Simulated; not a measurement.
Put Zr₃Si in Im-3m (No. 229): Zr on 6b; Si on 2a.

Method: DFT PBE, scalar-relativistic, plane waves, PAW. Cutoff 420 eV, Γ-centred mesh, Gaussian smearing, no spin polarisation.

Formation energies are uncorrected and refer to the elements' standard structures at the same level.

Task: Which cell and coordinates does it relax to?

Result:

Space group Im-3m (No. 229). a = 5.647 Å, b = 5.647 Å, c = 5.647 Å, α = 90.00°, β = 90.00°, γ = 90.00°
| atom | site | symmetry | x | y | z |
| --- | --- | --- | --- | --- | --- |
| Zr | 6b | 4/mm.m | 0.5000 | 0.0000 | 0.0000 |
| Si | 2a | m-3m | 0.0000 | 0.0000 | 0.0000 |

Around Zr lie 2 Si at 2.82 Å and 4 Zr at 2.82 Å; around Si lie 6 Zr at 2.82 Å.

Task: And its energy and gap?

Result: The formation energy is +0.45 eV/atom and the gap on the 12×12×12 mesh of the 4-atom cell is 0 eV (a metal). A positive value: parting into the elements would lower its energy.

The last run used Gaussian smearing of 0.10 eV. A structure relaxed within its symmetry needn't be a true minimum. Another cell of Zr3Si relaxed alike, in Pm-3m, lies 0.82 eV/atom lower, so this cell isn't the stable form at this level.

Wall times with 4 atoms in the input, where recorded: PBE single point (2 runs), 2.2 to 8.7 s each; PBE cell relaxation (3 runs), 11 to 68 s each. They ran on one thread of AMD EPYC (Zen 3). Each time covers all that its run computed. The hosts were shared, so the times are rough. The program was a development build.
